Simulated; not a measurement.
Computed with DFT PBE, scalar-relativistic, plane waves, PAW. Settings: cutoff 420 eV, Γ-centred meshes spaced at most about 0.3 Å⁻¹, and about 0.25 Å⁻¹ or finer for metals (2π included), Gaussian smearing. No spin polarisation in the final relaxations.

Temperature and zero-point effects are left out.

Compare these two cells of MgZn3Te4, each relaxed at this level.

A.

```
Mg Zn Te
1.0
     4.12873    0.00000    0.00000
    -2.06437    3.57559    0.00000
     0.00000    0.00000   13.46943
Mg Zn Te
1 3 4
Cartesian
  0.0000 0.0000 6.7347
  0.0000 0.0000 0.0000
  0.0000 0.0000 10.1390
  0.0000 0.0000 3.3304
  0.0000 2.3837 11.8066
  0.0000 2.3837 4.9643
  2.0644 1.1919 1.6628
  2.0644 1.1919 8.5051
```

B.

```
Mg Zn Te
1.0
    -2.91207    2.91207    5.84734
     2.91207   -2.91207    5.84734
     2.91207    2.91207   -5.84734
Mg Zn Te
1 3 4
Direct
  0.50000 0.50000 0.00000
  0.75000 0.25000 0.50000
  0.25000 0.75000 0.50000
  0.00000 0.00000 0.00000
  0.50000 0.00000 0.50000
  0.00000 0.50000 0.50000
  0.24430 0.24430 0.00000
  0.75570 0.75570 0.00000
```

Question: Which is lower in energy, and by how much?

Answer: They are level within the accuracy (2 meV/atom apart, with B the lower in these runs). A has Mg and Zn ordered on nickel arsenide sites, space group P-3m1 (No. 164), 24.9 Å³/atom and no gap on its mesh; B has Mg and Zn ordered on rock salt sites, space group I4/mmm (No. 139), 24.8 Å³/atom and no gap. In A, Mg has 6 Te at 2.97 Å and 2 Zn at 3.40 Å; around Zn on a site of symmetry -3m lie 6 Te at 2.91 Å and 2 Zn at 3.33 Å; around Te on its first site lie 6 Zn at 2.91 Å; 2 more sites not described. In B, Mg is surrounded by 6 Te at 2.91–2.99 Å; around Zn on a site of symmetry -4m2 lie 6 Te at 2.91–2.92 Å; around Te on a site of symmetry mmm lie 2 Mg at 2.91 Å and 4 Zn at 2.91–2.92 Å; 2 more sites not described. Both come from invented guesses. A third cell relaxed alike, in P-43m, lies 248 meV/atom below the lower of the two.

The k mesh leaves some 4 meV/atom of noise in the energy of each metallic cell. Spin–orbit coupling, which can matter for Te, is left out. Cells relaxed within their symmetry can be saddle points.

Timing: 3 of the runs behind this (PBE cell relaxation; inputs of 8 atoms) took 56 s to 3.3 min of wall time each, on one thread of Intel Xeon 6975P-C (Granite Rapids). Launch command: `dft run input.yaml --threads 1 --pin off --max-ram 2560MiB --backend cpu --events-out ev --progress --plain --runs-dir out`. The hosts were shared, so the times are rough. The program was a development build.
